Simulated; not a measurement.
**Is this Zr3TiGe8 structure a true minimum?**

It was reached by relaxing an invented guess, and it needn't be the stable form of this composition.

Method: DFT PBE, scalar-relativistic, plane waves, PAW. Plane waves to 420 eV, a k mesh through Γ of 8×8×4 on the computed 12-atom cell and Gaussian smearing (0.10 eV); no spin polarisation.

The cell below (12 atoms, space group C222 (No. 21)) is relaxed within its symmetry.

```yaml
crystal:
  lattice:
    - [2.61808, -4.47453, 0.00000]
    - [2.61808, 4.47453, 0.00000]
    - [0.00000, 0.00000, 9.13440]
  atoms:
    - { symbol: Zr, position: [0.00000, 0.50000, 0.75096] }
    - { symbol: Zr, position: [0.50000, 0.00000, 0.24904] }
    - { symbol: Zr, position: [0.00000, 0.00000, 0.50000] }
    - { symbol: Ti, position: [0.50000, 0.50000, 0.00000] }
    - { symbol: Ge, position: [0.83204, 0.66117, 0.24469] }
    - { symbol: Ge, position: [0.33883, 0.16796, 0.75531] }
    - { symbol: Ge, position: [0.16796, 0.33883, 0.24469] }
    - { symbol: Ge, position: [0.66117, 0.83204, 0.75531] }
    - { symbol: Ge, position: [0.66261, 0.33739, 0.50000] }
    - { symbol: Ge, position: [0.16397, 0.83603, 0.00000] }
    - { symbol: Ge, position: [0.33739, 0.66261, 0.50000] }
    - { symbol: Ge, position: [0.83603, 0.16397, 0.00000] }
```

For the test it was strained at random (σ = 1.5 % a component), the atoms were moved at random (σ = 0.05 Å), and all was relaxed again on a coarse 6×6×4 mesh (in the run’s order of axes) with 0.20 eV smearing, with no symmetry imposed.

**Question.** Is the structure stable against such a distortion?

**Answer.** It returns, within 1 meV/atom of the unmoved cell on that mesh and with the same symmetry when read at 0.1 Å (C2 at 0.01 Å, so small strains and shifts remain). So it is stable against the distortions that fit this cell and that this random move excites. Modes that don't fit the cell aren't tested.

Wall-clock times with 12 atoms in the input, where recorded: PBE single point, 42 s; PBE cell relaxation (2 runs), 6.7 to 8.3 min each. They ran on 4 threads of Intel Xeon at 2.5 GHz (Skylake/Cascade Lake). Launch command: `dft run input.yaml --threads 4 --pin off --max-ram 8192MiB --backend cpu --events-out ev --progress --plain --runs-dir out`. Each time covers all that its run computed. The hosts were shared, so the times are rough. The program was a development build.
